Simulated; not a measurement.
Below is a relaxed structure of La3YO6. The cell was found from a structure generator's guess, not taken from experiment.

All numbers below come from DFT PBE, scalar-relativistic, plane waves, PAW. Cutoff 420 eV, Γ-centred mesh, Gaussian smearing, no spin polarisation.

```
CELL_PARAMETERS angstrom
3.88002 0.00000 0.00000
-1.94001 3.36019 0.00000
0.00000 0.00000 12.22727
ATOMIC_POSITIONS crystal
La 0.66667 0.33333 0.37227
La 0.66667 0.33333 0.88842
La 0.33333 0.66667 0.62744
Y 0.33333 0.66667 0.12861
O 0.66667 0.33333 0.16715
O 0.66667 0.33333 0.67885
O 0.33333 0.66667 0.31122
O 0.33333 0.66667 0.82730
O 0.00000 0.00000 0.00637
O 0.00000 0.00000 0.49238
```

The zero of energy is the elements' standard structures at the same level (O₂ as a molecule); no fitted shifts are applied.

**Question.** Find its symmetry and describe it.

**Answer.** P3m1 (No. 156). Conventional cell: a = 3.880 Å, c = 12.227 Å. La on its first site has 3 O at 2.36 Å, 1 O at 2.51 Å, 3 O at 2.68 Å and 3 Y at 3.73 Å; around La on its second site lie 3 O at 2.36 Å, 4 O at 2.56–2.66 Å, 1 O at 3.41 Å and 3 Y at 3.69 Å; Y is surrounded by 4 O at 2.23–2.29 Å, 3 O at 2.69 Å, 1 O at 3.68 Å and 6 La at 3.69–3.73 Å; O on its first site is surrounded by 3 Y at 2.29 Å, 1 La at 2.51 Å and 6 O at 2.85–2.98 Å; 6 more sites not described.

**Question.** What is its formation energy per atom?

**Answer.** −3.401 eV/atom. It lies below the elements, which doesn't yet make it stable against other compounds or structures.

**Question.** Is it a metal?

**Answer.** No, the gap on the 6×6×2 mesh is 3.90 eV.

The last run used a 6×6×2 mesh (in the run's order of axes) for its 10-atom cell and Gaussian smearing of 0.02 eV. Kohn–Sham gaps at this level usually fall short of measured ones. Symmetry constrained the relaxation, so the result can be a saddle point.

Wall time of the runs with 10 atoms in the input, where recorded: PBE single point, 11 s; PBE cell relaxation (2 runs), 43 to 90 s each. They ran on one thread of Intel Xeon Platinum 8488C (Sapphire Rapids). Launch command: `dft run input.yaml --threads 1 --pin off --max-ram 2560MiB --backend cpu --events-out ev --progress --plain --runs-dir out`. Each time covers all that its run computed. The hosts were shared, so the times are rough. The program was a development build.
